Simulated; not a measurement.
Theory: DFT PBE, scalar-relativistic, plane waves, PAW. All cells share a 420 eV cutoff and Γ-centred k meshes spaced at most about 0.3 Å⁻¹ (about 0.25 or finer for metals, 2π included). No spin polarisation.

These are static total energies at zero pressure.

Two forms of Ca2SnO3 were relaxed alike.

A.

```cif
data_structure
_symmetry_space_group_name_H-M 'P6/mmm'
_symmetry_Int_Tables_number 191
_cell_length_a 5.2934
_cell_length_b 5.2934
_cell_length_c 4.3563
_cell_angle_alpha 90.000
_cell_angle_beta 90.000
_cell_angle_gamma 120.000
_cell_volume 105.71
loop_
_atom_site_label
_atom_site_type_symbol
_atom_site_symmetry_multiplicity
_atom_site_Wyckoff_symbol
_atom_site_fract_x
_atom_site_fract_y
_atom_site_fract_z
_atom_site_occupancy
Ca1 Ca 2 c 0.33333 0.66667 0.00000 1
Sn1 Sn 1 b 0.00000 0.00000 0.50000 1
O1 O 1 a 0.00000 0.00000 0.00000 1
O2 O 2 d 0.33333 0.66667 0.50000 1
```

B.

```cif
data_structure
_symmetry_space_group_name_H-M 'P6/mmm'
_symmetry_Int_Tables_number 191
_cell_length_a 7.2340
_cell_length_b 7.2340
_cell_length_c 3.6195
_cell_angle_alpha 90.000
_cell_angle_beta 90.000
_cell_angle_gamma 120.000
_cell_volume 164.03
loop_
_atom_site_label
_atom_site_type_symbol
_atom_site_symmetry_multiplicity
_atom_site_Wyckoff_symbol
_atom_site_fract_x
_atom_site_fract_y
_atom_site_fract_z
_atom_site_occupancy
Ca1 Ca 2 c 0.33333 0.66667 0.00000 1
Sn1 Sn 1 a 0.00000 0.00000 0.00000 1
O1 O 3 f 0.50000 0.00000 0.00000 1
```

Question: Which is lower in energy, and by how much?

Answer: A is lower, by 261 meV/atom. A has space group P6/mmm (No. 191), 17.6 Å³/atom and no gap on its mesh; B has space group P6/mmm (No. 191), 27.3 Å³/atom and no gap. Counting O atoms around Ca and Sn (those within 1.25 times the shortest such distance or 1.15 times the sum of covalent radii, 1.27 where that leaves under three; a plus sign parts nearer from farther groups; the shortest distance is added where it exceeds 1.18 times the sum of covalent radii), A has Ca 2+3, Sn 2 and B has Ca 3, Sn 6 from 3.6 Å. The denser one is the lower, and pressure would at first widen the difference. In A, Ca has 2 O at 2.18 Å, 3 O at 3.06 Å and 3 Ca at 3.06 Å; Sn has 2 O at 2.18 Å; O on a site of symmetry 6/mmm has 2 Sn at 2.18 Å; 1 more site not described. In B, around Ca lie 3 O at 2.09 Å, 2 Ca at 3.62 Å, 3 Ca at 4.18 Å, 3 Sn at 4.18 Å and 6 O at 4.18 Å; Sn has 6 O at 3.62 Å, 2 Sn at 3.62 Å and 6 Ca at 4.18 Å; O is surrounded by 2 Ca at 2.09 Å, 2 Sn at 3.62 Å and 6 O at 3.62 Å. Both come from invented guesses. The lowest form computed isn't among them: it has space group Cmmm (No. 65), 16.9 Å³/atom and lies 0.78 eV/atom below the best shown.

The zero gap of P6/mmm at 17.6 Å³/atom may come from the functional, which often closes small gaps. Cells relaxed within their symmetry can be saddle points. Some types were kept out of the candidates beforehand, so the set may lack a known form.
